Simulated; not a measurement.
Method: DFT PBE, scalar-relativistic, plane waves, PAW. All cells share a 420 eV cutoff and Γ-centred k meshes spaced at most about 0.3 Å⁻¹ (2π included). No spin polarisation.

Temperature and zero-point effects are left out.

Two relaxed structures of BeCd₃Te₄:

A.

```
Be Cd Te
1.0
     4.47194    0.00000    0.00000
     0.00000    9.00515    0.00000
     0.00000    0.00000    6.42787
Be Cd Te
1 3 4
Direct
  0.50000 0.50000 0.50838
  0.00000 0.27101 0.00159
  0.50000 0.00000 0.49825
  0.00000 0.72899 0.00159
  0.50000 0.27566 0.72729
  0.00000 0.00000 0.22834
  0.50000 0.72433 0.72729
  0.00000 0.50000 0.30728
```

B.

```
Be Cd Te
1.0
     6.37505    0.00000    0.00000
     0.00000    6.37505    0.00000
     0.00000    0.00000    6.37505
Be Cd Te
1 3 4
Direct
  0.00000 0.00000 0.00000
  0.50000 0.00000 0.50000
  0.00000 0.50000 0.50000
  0.50000 0.50000 0.00000
  0.22653 0.77347 0.77347
  0.77347 0.77347 0.22653
  0.77347 0.22653 0.77347
  0.22653 0.22653 0.22653
```

Problem. Which would you expect to be lower, and how large is the difference?

Solution. They are level within the accuracy (2 meV/atom apart, with B the lower in these runs). A has Be and Cd ordered on zinc blende sites, space group Pmm2 (No. 25), 32.4 Å³/atom and a gap of 0.96 eV on its mesh; B has Be and Cd ordered on zinc blende sites, space group P-43m (No. 215), 32.4 Å³/atom and a gap of 1.11 eV. In A, Be is surrounded by 4 Te at 2.46–2.58 Å; Cd on a site of symmetry m is surrounded by 4 Te at 2.84–2.85 Å; Te on a site of symmetry m is surrounded by 1 Be at 2.46 Å and 3 Cd at 2.85–2.89 Å; 3 more sites not described. In B, Be has 4 Te at 2.50 Å; Cd has 4 Te at 2.86 Å; around Te lie 1 Be at 2.50 Å and 3 Cd at 2.86 Å. Both come from invented guesses. The lowest form computed isn't among them: it has Be and Cd ordered on wurtzite sites, space group Pmn2_1 (No. 31), 32.2 Å³/atom and lies 15 meV/atom below the best shown.

These runs have no spin–orbit coupling, which can matter for Te. Kohn–Sham gaps at this level usually fall short of measured ones. The missing spin–orbit coupling can work the other way here. Cells relaxed within their symmetry can be saddle points. Some types were kept out of the candidates beforehand, so the set may lack a known form.
